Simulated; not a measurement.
Level: r2SCAN, no spin polarisation; 500 eV; 5×5×5 Γ-centred mesh; gaussian occupations (width 0.0145 eV); the program, fixed geometry.

Computed maps in the lattice plane spanned by a (left to right, 6.68 Å, 20 points from zero) and c (bottom to top, 6.90 Å, 21 points from zero), 61° apart, at height 0.760 along b. The fields are smooth PAW ones with compensation charges, not the true ones near nuclei.

Valence density. Digits on a logarithmic scale: 0 up to 0.03 e/Å³, each further digit a factor of 1.6, 9 from 1.3 e/Å³ up:
```
44444444444444444454
34556543223456554333
24577764323467776421
24689987433478998642
23689999643469999863
22589769853368957975
32469969974347997986
42247999974225799986
42124688864213578876
31002456653201245665
21111123432100013333
11222211111111111111
12455432000133432100
13577764201245665310
13689987421357887642
23689899742357999864
33579709864357987986
53468989975346896897
54457899975435799998
64345678875434578987
54344456655443456776
```

ELF. Ten even steps from '0' (0.01) to '9' (0.91):
```
20111002321011101454
01355420000245541000
02789884100478987300
04899998500589999840
03898689830489868982
00798438970189824997
30499847993059974898
60079999996007999999
60017999997102899999
40001589986100278998
10000015652000003564
00132000000001000000
01688740000036751000
03899996100269998400
03899999610279999850
02798789840179999983
10698427972058965897
40389846995028984698
61148988996115998899
72014899985101699999
51000257763100148888
```

**Question.** The cell is NbCl4. Which atoms lie within 0.2 Å of this plane, and where (fractions of a and c)?

**Answer.** Cl at (0.81, 0.16), Cl at (0.29, 0.19), Cl at (0.28, 0.70), Cl at (0.77, 0.70). The whole cell:
```yaml
crystal:
  lattice:
    - [0.00000, 6.67740, 0.00000]
    - [5.86330, -3.33870, 0.00000]
    - [-0.54112, 3.33870, -6.00929]
  atoms:
    - { symbol: Cl, position: [0.18710, 0.21050, 0.83630] }
    - { symbol: Cl, position: [0.81290, 0.78950, 0.16370] }
    - { symbol: Cl, position: [0.28710, 0.75970, 0.18550] }
    - { symbol: Cl, position: [0.71290, 0.24030, 0.81450] }
    - { symbol: Cl, position: [0.27920, 0.74430, 0.69830] }
    - { symbol: Cl, position: [0.23320, 0.25570, 0.30170] }
    - { symbol: Cl, position: [0.72080, 0.25570, 0.30170] }
    - { symbol: Cl, position: [0.76680, 0.74430, 0.69830] }
    - { symbol: Nb, position: [0.27974, 0.00000, 0.00000] }
    - { symbol: Nb, position: [0.72026, 0.00000, 0.00000] }
```

Origin: a known structure type with other elements, at an estimated volume, so it need not be a known compound.

Run time: the run behind this (10 atoms in its input) needed 1.7 min on one thread of AMD EPYC 9R45 (Zen 5). The command was `dft run input.yaml --threads 1 --pin off --max-ram 2560MiB --backend cpu --events-out ev --progress --plain --runs-dir out`. The host was shared, and the program was a development build.
